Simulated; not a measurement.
# 192-atom supercell of fluorite CaF2

What do PBEsol, HSE06 and r²SCAN give for the perfect crystal in this cell, and at what cost?

Method: density functional theory, PAW datasets, plane waves.

## Step 1: Starting point

192 atoms (128 F, 64 Ca); a = 15.334 Å, b = 15.334 Å, c = 15.334 Å, α = 60.00°, β = 60.00°, γ = 60.00°.

The runs, in order: (2) PBEsol single point at the single k point (¼, ¼, ¼), on 1 × data-centre GPU with 8 threads; (3) HSE06 single point at the single k point (¼, ¼, ¼), on 1 × data-centre GPU with 8 threads; (4) r²SCAN single point at the single k point (¼, ¼, ¼), on 1 × data-centre GPU with 8 threads.

## Step 2: Single point with PBEsol

File in.yaml:

```yaml
crystal:
  lattice:
    - [0.000000, 10.842676, 10.842676]
    - [10.842676, 0.000000, 10.842676]
    - [10.842676, 10.842676, 0.000000]
  atoms:
    - { symbol: F, position: [0.437500, 0.187500, 0.187500] }
    - { symbol: F, position: [0.937500, 0.187500, 0.187500] }
    - { symbol: F, position: [0.187500, 0.437500, 0.437500] }
    - { symbol: F, position: [0.437500, 0.687500, 0.187500] }
    - { symbol: F, position: [0.437500, 0.187500, 0.687500] }
    - { symbol: F, position: [0.687500, 0.437500, 0.437500] }
    - { symbol: F, position: [0.937500, 0.687500, 0.187500] }
    - { symbol: F, position: [0.937500, 0.187500, 0.687500] }
    - { symbol: F, position: [0.187500, 0.937500, 0.437500] }
    - { symbol: F, position: [0.187500, 0.437500, 0.937500] }
    - { symbol: F, position: [0.437500, 0.687500, 0.687500] }
    - { symbol: F, position: [0.687500, 0.937500, 0.437500] }
    - { symbol: F, position: [0.687500, 0.437500, 0.937500] }
    - { symbol: F, position: [0.937500, 0.687500, 0.687500] }
    - { symbol: F, position: [0.187500, 0.937500, 0.937500] }
    - { symbol: F, position: [0.687500, 0.937500, 0.937500] }
    - { symbol: F, position: [0.187500, 0.437500, 0.187500] }
    - { symbol: F, position: [0.437500, 0.187500, 0.437500] }
    - { symbol: F, position: [0.687500, 0.437500, 0.187500] }
    - { symbol: F, position: [0.937500, 0.187500, 0.437500] }
    - { symbol: F, position: [0.187500, 0.937500, 0.187500] }
    - { symbol: F, position: [0.187500, 0.437500, 0.687500] }
    - { symbol: F, position: [0.437500, 0.687500, 0.437500] }
    - { symbol: F, position: [0.687500, 0.937500, 0.187500] }
    - { symbol: F, position: [0.437500, 0.187500, 0.937500] }
    - { symbol: F, position: [0.687500, 0.437500, 0.687500] }
    - { symbol: F, position: [0.937500, 0.687500, 0.437500] }
    - { symbol: F, position: [0.937500, 0.187500, 0.937500] }
    - { symbol: F, position: [0.187500, 0.937500, 0.687500] }
    - { symbol: F, position: [0.437500, 0.687500, 0.937500] }
    - { symbol: F, position: [0.687500, 0.937500, 0.687500] }
    - { symbol: F, position: [0.937500, 0.687500, 0.937500] }
    - { symbol: F, position: [0.187500, 0.187500, 0.437500] }
    - { symbol: F, position: [0.437500, 0.437500, 0.187500] }
    - { symbol: F, position: [0.687500, 0.187500, 0.437500] }
    - { symbol: F, position: [0.937500, 0.437500, 0.187500] }
    - { symbol: F, position: [0.187500, 0.687500, 0.437500] }
    - { symbol: F, position: [0.437500, 0.937500, 0.187500] }
    - { symbol: F, position: [0.187500, 0.187500, 0.937500] }
    - { symbol: F, position: [0.437500, 0.437500, 0.687500] }
    - { symbol: F, position: [0.687500, 0.687500, 0.437500] }
    - { symbol: F, position: [0.937500, 0.937500, 0.187500] }
    - { symbol: F, position: [0.687500, 0.187500, 0.937500] }
    - { symbol: F, position: [0.937500, 0.437500, 0.687500] }
    - { symbol: F, position: [0.187500, 0.687500, 0.937500] }
    - { symbol: F, position: [0.437500, 0.937500, 0.687500] }
    - { symbol: F, position: [0.687500, 0.687500, 0.937500] }
    - { symbol: F, position: [0.937500, 0.937500, 0.687500] }
    - { symbol: F, position: [0.062500, 0.062500, 0.062500] }
    - { symbol: F, position: [0.562500, 0.062500, 0.062500] }
    - { symbol: F, position: [0.062500, 0.562500, 0.062500] }
    - { symbol: F, position: [0.062500, 0.062500, 0.562500] }
    - { symbol: F, position: [0.312500, 0.312500, 0.312500] }
    - { symbol: F, position: [0.562500, 0.562500, 0.062500] }
    - { symbol: F, position: [0.562500, 0.062500, 0.562500] }
    - { symbol: F, position: [0.812500, 0.312500, 0.312500] }
    - { symbol: F, position: [0.062500, 0.562500, 0.562500] }
    - { symbol: F, position: [0.312500, 0.812500, 0.312500] }
    - { symbol: F, position: [0.312500, 0.312500, 0.812500] }
    - { symbol: F, position: [0.562500, 0.562500, 0.562500] }
    - { symbol: F, position: [0.812500, 0.812500, 0.312500] }
    - { symbol: F, position: [0.812500, 0.312500, 0.812500] }
    - { symbol: F, position: [0.312500, 0.812500, 0.812500] }
    - { symbol: F, position: [0.812500, 0.812500, 0.812500] }
    - { symbol: F, position: [0.187500, 0.187500, 0.187500] }
    - { symbol: F, position: [0.687500, 0.187500, 0.187500] }
    - { symbol: F, position: [0.187500, 0.687500, 0.187500] }
    - { symbol: F, position: [0.187500, 0.187500, 0.687500] }
    - { symbol: F, position: [0.437500, 0.437500, 0.437500] }
    - { symbol: F, position: [0.687500, 0.687500, 0.187500] }
    - { symbol: F, position: [0.687500, 0.187500, 0.687500] }
    - { symbol: F, position: [0.937500, 0.437500, 0.437500] }
    - { symbol: F, position: [0.187500, 0.687500, 0.687500] }
    - { symbol: F, position: [0.437500, 0.937500, 0.437500] }
    - { symbol: F, position: [0.437500, 0.437500, 0.937500] }
    - { symbol: F, position: [0.687500, 0.687500, 0.687500] }
    - { symbol: F, position: [0.937500, 0.937500, 0.437500] }
    - { symbol: F, position: [0.937500, 0.437500, 0.937500] }
    - { symbol: F, position: [0.437500, 0.937500, 0.937500] }
    - { symbol: F, position: [0.937500, 0.937500, 0.937500] }
    - { symbol: F, position: [0.062500, 0.062500, 0.312500] }
    - { symbol: F, position: [0.312500, 0.312500, 0.062500] }
    - { symbol: F, position: [0.562500, 0.062500, 0.312500] }
    - { symbol: F, position: [0.812500, 0.312500, 0.062500] }
    - { symbol: F, position: [0.062500, 0.562500, 0.312500] }
    - { symbol: F, position: [0.312500, 0.812500, 0.062500] }
    - { symbol: F, position: [0.062500, 0.062500, 0.812500] }
    - { symbol: F, position: [0.312500, 0.312500, 0.562500] }
    - { symbol: F, position: [0.562500, 0.562500, 0.312500] }
    - { symbol: F, position: [0.812500, 0.812500, 0.062500] }
    - { symbol: F, position: [0.562500, 0.062500, 0.812500] }
    - { symbol: F, position: [0.812500, 0.312500, 0.562500] }
    - { symbol: F, position: [0.062500, 0.562500, 0.812500] }
    - { symbol: F, position: [0.312500, 0.812500, 0.562500] }
    - { symbol: F, position: [0.562500, 0.562500, 0.812500] }
    - { symbol: F, position: [0.812500, 0.812500, 0.562500] }
    - { symbol: F, position: [0.062500, 0.312500, 0.062500] }
    - { symbol: F, position: [0.312500, 0.062500, 0.312500] }
    - { symbol: F, position: [0.562500, 0.312500, 0.062500] }
    - { symbol: F, position: [0.812500, 0.062500, 0.312500] }
    - { symbol: F, position: [0.062500, 0.812500, 0.062500] }
    - { symbol: F, position: [0.062500, 0.312500, 0.562500] }
    - { symbol: F, position: [0.312500, 0.562500, 0.312500] }
    - { symbol: F, position: [0.562500, 0.812500, 0.062500] }
    - { symbol: F, position: [0.312500, 0.062500, 0.812500] }
    - { symbol: F, position: [0.562500, 0.312500, 0.562500] }
    - { symbol: F, position: [0.812500, 0.562500, 0.312500] }
    - { symbol: F, position: [0.812500, 0.062500, 0.812500] }
    - { symbol: F, position: [0.062500, 0.812500, 0.562500] }
    - { symbol: F, position: [0.312500, 0.562500, 0.812500] }
    - { symbol: F, position: [0.562500, 0.812500, 0.562500] }
    - { symbol: F, position: [0.812500, 0.562500, 0.812500] }
    - { symbol: F, position: [0.312500, 0.062500, 0.062500] }
    - { symbol: F, position: [0.812500, 0.062500, 0.062500] }
    - { symbol: F, position: [0.062500, 0.312500, 0.312500] }
    - { symbol: F, position: [0.312500, 0.562500, 0.062500] }
    - { symbol: F, position: [0.312500, 0.062500, 0.562500] }
    - { symbol: F, position: [0.562500, 0.312500, 0.312500] }
    - { symbol: F, position: [0.812500, 0.562500, 0.062500] }
    - { symbol: F, position: [0.812500, 0.062500, 0.562500] }
    - { symbol: F, position: [0.062500, 0.812500, 0.312500] }
    - { symbol: F, position: [0.062500, 0.312500, 0.812500] }
    - { symbol: F, position: [0.312500, 0.562500, 0.562500] }
    - { symbol: F, position: [0.562500, 0.812500, 0.312500] }
    - { symbol: F, position: [0.562500, 0.312500, 0.812500] }
    - { symbol: F, position: [0.812500, 0.562500, 0.562500] }
    - { symbol: F, position: [0.062500, 0.812500, 0.812500] }
    - { symbol: F, position: [0.562500, 0.812500, 0.812500] }
    - { symbol: Ca, position: [0.000000, 0.000000, 0.000000] }
    - { symbol: Ca, position: [0.500000, 0.000000, 0.000000] }
    - { symbol: Ca, position: [0.000000, 0.500000, 0.000000] }
    - { symbol: Ca, position: [0.000000, 0.000000, 0.500000] }
    - { symbol: Ca, position: [0.250000, 0.250000, 0.250000] }
    - { symbol: Ca, position: [0.500000, 0.500000, 0.000000] }
    - { symbol: Ca, position: [0.500000, 0.000000, 0.500000] }
    - { symbol: Ca, position: [0.750000, 0.250000, 0.250000] }
    - { symbol: Ca, position: [0.000000, 0.500000, 0.500000] }
    - { symbol: Ca, position: [0.250000, 0.750000, 0.250000] }
    - { symbol: Ca, position: [0.250000, 0.250000, 0.750000] }
    - { symbol: Ca, position: [0.500000, 0.500000, 0.500000] }
    - { symbol: Ca, position: [0.750000, 0.750000, 0.250000] }
    - { symbol: Ca, position: [0.750000, 0.250000, 0.750000] }
    - { symbol: Ca, position: [0.250000, 0.750000, 0.750000] }
    - { symbol: Ca, position: [0.750000, 0.750000, 0.750000] }
    - { symbol: Ca, position: [0.000000, 0.000000, 0.250000] }
    - { symbol: Ca, position: [0.250000, 0.250000, 0.000000] }
    - { symbol: Ca, position: [0.500000, 0.000000, 0.250000] }
    - { symbol: Ca, position: [0.750000, 0.250000, 0.000000] }
    - { symbol: Ca, position: [0.000000, 0.500000, 0.250000] }
    - { symbol: Ca, position: [0.250000, 0.750000, 0.000000] }
    - { symbol: Ca, position: [0.000000, 0.000000, 0.750000] }
    - { symbol: Ca, position: [0.250000, 0.250000, 0.500000] }
    - { symbol: Ca, position: [0.500000, 0.500000, 0.250000] }
    - { symbol: Ca, position: [0.750000, 0.750000, 0.000000] }
    - { symbol: Ca, position: [0.500000, 0.000000, 0.750000] }
    - { symbol: Ca, position: [0.750000, 0.250000, 0.500000] }
    - { symbol: Ca, position: [0.000000, 0.500000, 0.750000] }
    - { symbol: Ca, position: [0.250000, 0.750000, 0.500000] }
    - { symbol: Ca, position: [0.500000, 0.500000, 0.750000] }
    - { symbol: Ca, position: [0.750000, 0.750000, 0.500000] }
    - { symbol: Ca, position: [0.000000, 0.250000, 0.000000] }
    - { symbol: Ca, position: [0.250000, 0.000000, 0.250000] }
    - { symbol: Ca, position: [0.500000, 0.250000, 0.000000] }
    - { symbol: Ca, position: [0.750000, 0.000000, 0.250000] }
    - { symbol: Ca, position: [0.000000, 0.750000, 0.000000] }
    - { symbol: Ca, position: [0.000000, 0.250000, 0.500000] }
    - { symbol: Ca, position: [0.250000, 0.500000, 0.250000] }
    - { symbol: Ca, position: [0.500000, 0.750000, 0.000000] }
    - { symbol: Ca, position: [0.250000, 0.000000, 0.750000] }
    - { symbol: Ca, position: [0.500000, 0.250000, 0.500000] }
    - { symbol: Ca, position: [0.750000, 0.500000, 0.250000] }
    - { symbol: Ca, position: [0.750000, 0.000000, 0.750000] }
    - { symbol: Ca, position: [0.000000, 0.750000, 0.500000] }
    - { symbol: Ca, position: [0.250000, 0.500000, 0.750000] }
    - { symbol: Ca, position: [0.500000, 0.750000, 0.500000] }
    - { symbol: Ca, position: [0.750000, 0.500000, 0.750000] }
    - { symbol: Ca, position: [0.250000, 0.000000, 0.000000] }
    - { symbol: Ca, position: [0.750000, 0.000000, 0.000000] }
    - { symbol: Ca, position: [0.000000, 0.250000, 0.250000] }
    - { symbol: Ca, position: [0.250000, 0.500000, 0.000000] }
    - { symbol: Ca, position: [0.250000, 0.000000, 0.500000] }
    - { symbol: Ca, position: [0.500000, 0.250000, 0.250000] }
    - { symbol: Ca, position: [0.750000, 0.500000, 0.000000] }
    - { symbol: Ca, position: [0.750000, 0.000000, 0.500000] }
    - { symbol: Ca, position: [0.000000, 0.750000, 0.250000] }
    - { symbol: Ca, position: [0.000000, 0.250000, 0.750000] }
    - { symbol: Ca, position: [0.250000, 0.500000, 0.500000] }
    - { symbol: Ca, position: [0.500000, 0.750000, 0.250000] }
    - { symbol: Ca, position: [0.500000, 0.250000, 0.750000] }
    - { symbol: Ca, position: [0.750000, 0.500000, 0.500000] }
    - { symbol: Ca, position: [0.000000, 0.750000, 0.750000] }
    - { symbol: Ca, position: [0.500000, 0.750000, 0.750000] }
  symmetry: { detect: false }
kpoints:
  mp_grid: { grid: [1, 1, 1], shift: [0.25, 0.25, 0.25] }
hamiltonian:
  xc: pbesol
scf:
  occupations: { method: fermi_dirac, width: 0.01 }
output:
  forces: true
  eigenvalues: true
  stress: true
  populations: true
  eigenstates: { kpoints: [[0.25, 0.25, 0.25]], e_range: [-6.0, 6.0], localisation: true }
```

Only the run's report was kept, not its log:

```csv
item,value
plane waves,49805
k points,1
bands,960
electrons,1536
SCF iterations,8
free energy (eV),-217656.7959
E at zero smearing (eV),-217656.7959
Fermi energy (eV),7.095
largest force (eV/Å),0.000 on atom 1
pressure (GPa),-0.04
```

Run time: 65 s. Hardware: 1 × data-centre GPU with 8 threads, shared host; peak host memory 6.2 GiB.

At the single k point (¼, ¼, ¼) the filled levels end at 3.398 eV and the empty ones begin at 10.782 eV, a spacing of 7.38 eV.

Frontier states and how far they spread:

```csv
level (eV),spin,filling,atoms sharing it,main element,its share,largest atom
-0.09,both,2.00,101.9,F,0.99,–
-0.09,both,2.00,109.0,F,0.99,–
-0.09,both,2.00,109.1,F,0.99,–
-0.09,both,2.00,113.1,F,0.99,–
0.00,both,2.00,130.8,F,0.99,–
0.00,both,2.00,130.8,F,0.99,–
0.00,both,2.00,130.9,F,0.99,–
7.38,both,0.00,183.1,F,0.77,–
```

## Step 3: Single point with HSE06

Edit in.yaml of step 2 so:

```diff
@@ -202,3 +202,3 @@
 hamiltonian:
-  xc: pbesol
+  xc: hse06
 scf:
@@ -208,3 +208,2 @@
   eigenvalues: true
-  stress: true
   populations: true
```

The log of this run was not kept. Its report gave:

```csv
item,value
plane waves,49805
k points,1
bands,960
electrons,1536
SCF iterations,14
outer exchange loops,2
free energy (eV),-220183.2482
E at zero smearing (eV),-220183.2482
Fermi energy (eV),6.729
largest force (eV/Å),0.000 on atom 129
```

It took 5.2 min on 1 × data-centre GPU with 8 threads, shared host; peak host memory 12 GiB.

Spacing of the frontier levels at the single k point (¼, ¼, ¼): 9.65 eV (1.898 to 11.550 eV).

The states next to the gap (eigenstates.tsv), from the top filled level:

```csv
level (eV),spin,filling,atoms sharing it,main element,its share,largest atom
-0.09,both,2.00,102.7,F,0.99,–
-0.09,both,2.00,103.9,F,0.99,–
-0.09,both,2.00,116.1,F,0.99,–
-0.09,both,2.00,118.2,F,0.99,–
0.00,both,2.00,130.8,F,0.99,–
0.00,both,2.00,130.8,F,0.99,–
0.00,both,2.00,130.8,F,0.99,–
9.65,both,0.00,182.8,F,0.77,–
```

## Step 4: Single point with r²SCAN

Edit in.yaml of step 3 so:

```diff
@@ -202,3 +202,3 @@
 hamiltonian:
-  xc: hse06
+  xc: r2scan
 scf:
```

The log of this run was not kept. Its report gave:

```csv
item,value
plane waves,64767
k points,1
bands,960
electrons,1536
SCF iterations,8
free energy (eV),-220679.5863
E at zero smearing (eV),-220679.5863
Fermi energy (eV),7.051
largest force (eV/Å),0.000 on atom 1
```

Run time: 92 s. Hardware: 1 × data-centre GPU with 8 threads, shared host; peak host memory 11 GiB.

At the single k point (¼, ¼, ¼) the filled levels end at 2.933 eV and the empty ones begin at 11.159 eV, a spacing of 8.23 eV.

Frontier states and how far they spread:

```csv
level (eV),spin,filling,atoms sharing it,main element,its share,largest atom
-0.09,both,2.00,105.9,F,0.99,–
-0.09,both,2.00,111.8,F,0.99,–
-0.09,both,2.00,112.2,F,0.99,–
-0.09,both,2.00,101.3,F,0.99,–
0.00,both,2.00,130.8,F,0.99,–
0.00,both,2.00,130.8,F,0.99,–
0.00,both,2.00,130.8,F,0.99,–
8.23,both,0.00,181.6,F,0.78,–
```

## Step 5: What came out

```
 level           time  top filled to lowest empty (eV)  energy (eV/atom)  pressure (GPa)
PBEsol     65 s (GPU)                             7.38        -1133.6291           -0.04
 HSE06  5.2 min (GPU)                             9.65        -1146.7878               -
r²SCAN     92 s (GPU)                             8.23        -1149.3728               -
```

**What this shows.** At the same k points, PBEsol gives a spacing 2.27 eV smaller and r²SCAN gives a spacing 1.42 eV smaller than the 9.65 eV of HSE06. The price of HSE06 is about 4.7 times the time of PBEsol here. With one k point the spacing samples only the states that fold onto it, so it can exceed the gap over the zone.
